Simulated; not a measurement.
How far is this Cd5HgTe6 from the hull?

Level of theory: DFT PBE, scalar-relativistic, plane waves, PAW. Settings: cutoff 420 eV, Γ-centred meshes spaced at most about 0.3 Å⁻¹, and about 0.25 Å⁻¹ or finer for metals (2π included), Gaussian smearing. No spin polarisation.

Energies over the elements count from the elements' standard structures at the same level, with no fitted energy shifts. The references include crystalline Hg.

Temperature and zero-point effects are left out. For metals, differences of a few meV/atom aren't resolved. Spin–orbit coupling, which can matter for Hg and Te, is left out. The reference form of Te is held partly by dispersion forces, which this level lacks.

The competitors are the elements and 8 reference phases of this chemical system (from databases or known types: Cd2Hg, Cd3Hg, CdHg, CdHg2, CdHg3, CdHgTe2, CdTe, HgTe), relaxed at the same level; other known phases may be missing.

The candidate was reached from: Cd and Hg ordered on zinc blende sites.

```
Cd Hg Te
1.0
     4.68442    0.00000    0.00000
     0.00000    4.68442    0.00000
     0.00000    0.00000   19.86894
Cd Hg Te
5 1 6
Direct
  0.00000 0.00000 0.83286
  0.00000 0.00000 0.16714
  0.50000 0.50000 0.33359
  0.00000 0.00000 0.50000
  0.50000 0.50000 0.66641
  0.50000 0.50000 0.00000
  0.50000 0.00000 0.08418
  0.00000 0.50000 0.25038
  0.50000 0.00000 0.41680
  0.00000 0.50000 0.58320
  0.50000 0.00000 0.74962
  0.00000 0.50000 0.91582
```

The lowest competing mixture at this composition:

```
phase      space group             source  share of atoms  ΔE_f (eV/atom)
 CdTe  F-43m (No. 216)                COD          0.8333          -0.464
 HgTe  F-43m (No. 216)  Materials Project          0.1667          -0.175
```

Task: What are the hull's energy here, the candidate's formation energy and its margin?

Result: The hull lies at -0.416 eV/atom, the weighted sum of the last column. The candidate has -0.414 eV/atom, which is level with it within the noise. The candidate matches no cell in the subsets of the Crystallography Open Database and the Materials Project at hand.
